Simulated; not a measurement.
The calculation used DFT PBE, scalar-relativistic, plane waves, PAW. Cutoff 420 eV, Γ-centred meshes of about 0.25 Å⁻¹ or finer for metals and 0.3 Å⁻¹ for insulators (2π included), Gaussian smearing. No spin polarisation.

This relaxed Si2WC3 cell comes from a structure search over trial cells.

```cif
data_structure
_symmetry_space_group_name_H-M 'P3m1'
_symmetry_Int_Tables_number 156
_cell_length_a 3.0139
_cell_length_b 3.0139
_cell_length_c 8.0890
_cell_angle_alpha 90.000
_cell_angle_beta 90.000
_cell_angle_gamma 120.000
_cell_volume 63.63
loop_
_atom_site_label
_atom_site_type_symbol
_atom_site_symmetry_multiplicity
_atom_site_Wyckoff_symbol
_atom_site_fract_x
_atom_site_fract_y
_atom_site_fract_z
_atom_site_occupancy
Si1 Si 1 a 0.00000 0.00000 0.89798 1
Si2 Si 1 b 0.33333 0.66667 0.58313 1
W1 W 1 a 0.00000 0.00000 0.20305 1
C1 C 1 b 0.33333 0.66667 0.00311 1
C2 C 1 a 0.00000 0.00000 0.67062 1
C3 C 1 b 0.33333 0.66667 0.35710 1
```

Problem. Is this structure dynamically stable?

Solution. As far as tested, yes. The phonons on a 3×3×1 q mesh of the computed 6-atom cell show no imaginary mode. After random moves of the atoms it relaxes back. The optical modes at Γ run from 157 to 988 cm⁻¹ without the long-range field that lifts LO modes in polar insulators. Around Si on its first site lie 4 C at 1.84–1.94 Å and 1 W at 2.47 Å; Si on its second site is surrounded by 4 C at 1.83–1.88 Å; W has 3 C at 2.14 Å, 3 C at 2.38 Å and 1 Si at 2.47 Å; C on its first site is surrounded by 3 Si at 1.94 Å and 3 W at 2.38 Å; 2 more sites not described.

These runs have no spin–orbit coupling, which can matter for W.

Wall time of the runs, where recorded: PBE cell relaxation (6 atoms), 22 s on one thread; PBE phonon run, 4.8 min on 3 threads. They ran on Intel Xeon 6975P-C (Granite Rapids). Launch command of the longer: `dft run input.yaml --threads 3 --pin off --max-ram 7680MiB --backend cpu --events-out ev --progress --plain --runs-dir out`. Each time covers all that its run computed. The hosts were shared with other jobs. The program was a development build.
